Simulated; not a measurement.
**Trial structures of Be2CdO3: starts and ends**

Level of theory: DFT PBE, scalar-relativistic, plane waves, PAW. All cells share a 420 eV cutoff and Γ-centred k meshes spaced at most about 0.3 Å⁻¹ (about 0.25 or finer for metals, 2π included). No spin polarisation in the final relaxations.

Each guess was relaxed in cell and atoms at zero pressure, within the symmetry of its start. These are static total energies at zero pressure. Coordination counts O atoms around Be and Cd (those within 1.25 times the shortest such distance or 1.15 times the sum of covalent radii; a plus sign parts nearer from farther groups; the shortest distance is added where it is long for a bond).

| guess | made from | start group | V start (Å³/atom) | end group | V end (Å³/atom) | coordination at the end | gap on mesh (eV) | E over the lowest end (meV/atom) |
| --- | --- | --- | --- | --- | --- | --- | --- | --- |
| 1 | Li3MnAs2 type | P-4m2 | 12.5 | P4/mmm | 13.8 | Be 4, Cd 4 | 0 | 89 |
| 2 | Zr2V3Fe type | R-3m | 12.2 | ? | ? | ? | ? | ? |
| 3 | ErB2Ir3 type | C2/m | 10.4 | Cmmm | 9.6 | Be 2+2, Cd 4 | 0 | 0 |
| 4 | Pr3MgAl2 type | P4/mmm | 13.2 | P4/mmm | 8.8 | Be 8 from 2.1 Å, Cd 8 | 0 | 1100 |
| 5 | CsAu3S2 type | P-3m1 | 11.5 | P6/mmm | 12.1 | Be 3, Cd 12 from 3.0 Å | 0 | 134 |

Guess 2 as it starts:

```
Be Cd O
1.0
     2.39970    1.38547    3.67930
    -2.39970    1.38547    3.67930
     0.00000   -2.77093    3.67930
Be Cd O
2 1 3
Direct
  0.62587 0.62587 0.62587
  0.37413 0.37413 0.37413
  0.00000 0.00000 0.00000
  0.00000 0.50000 0.00000
  0.50000 0.00000 0.00000
  0.00000 0.00000 0.50000
```

Question: Predict the end of this guess and its energy over the lowest end.

Answer: It ends in space group R-3m (No. 166), with a = 5.237 Å, c = 11.459 Å, 15.1 Å³/atom and no gap. It lies 167 meV/atom over the lowest end, above guess 5 and below guess 4. Counting O atoms around Be and Cd, this end has Be 3, Cd 6 and the lowest (guess 3) has Be 2+2, Cd 4.

```
CELL_PARAMETERS angstrom
2.61844 1.51175 3.81968
-2.61844 1.51175 3.81968
0.00000 -3.02351 3.81968
ATOMIC_POSITIONS crystal
Be 0.80260 0.80260 0.80260
Be 0.19740 0.19740 0.19740
Cd 0.00000 0.00000 0.00000
O 0.00000 0.50000 0.00000
O 0.50000 0.00000 0.00000
O 0.00000 0.00000 0.50000
```

Energies over the elements count from the elements' standard structures at the same level (O₂ as a molecule), with no fitted energy shifts.

Question: Is the lowest end bound against the elements?

Answer: Yes: its formation energy is −1.73 eV/atom. A negative formation energy is needed for stability but isn't enough: competing phases decide.

No dispersion correction is applied, so the spacing and binding between layers, chains or molecules are poorly described (P4/mmm at 13.8 Å³/atom, P6/mmm), and this can change margins and order among such cells. The zero gap of Cmmm, P4/mmm at 13.8 Å³/atom, P6/mmm, R-3m may come from the functional, which often closes small gaps, or the cell may be a true semimetal. A magnetic state wasn't ruled out in cells without spin, among them P4/mmm at 13.8 Å³/atom, P6/mmm, R-3m. Cells relaxed within their symmetry can be saddle points. A lower structure may well exist outside this small set. Some structure types and database cells were kept out of the candidates from the start, so a known form may be missing.

Cost: 5 of the runs behind this (PBE cell relaxation; inputs of 6 atoms) took 84 s to 4.3 min of wall time each (median 2.1 min), on one thread of Intel Xeon Platinum 8259CL (Skylake/Cascade Lake). Launch command: `dft run input.yaml --threads 1 --pin off --max-ram 2560MiB --backend cpu --events-out ev --progress --plain --runs-dir out`. The hosts were shared, so the times are rough. The program was a development build.
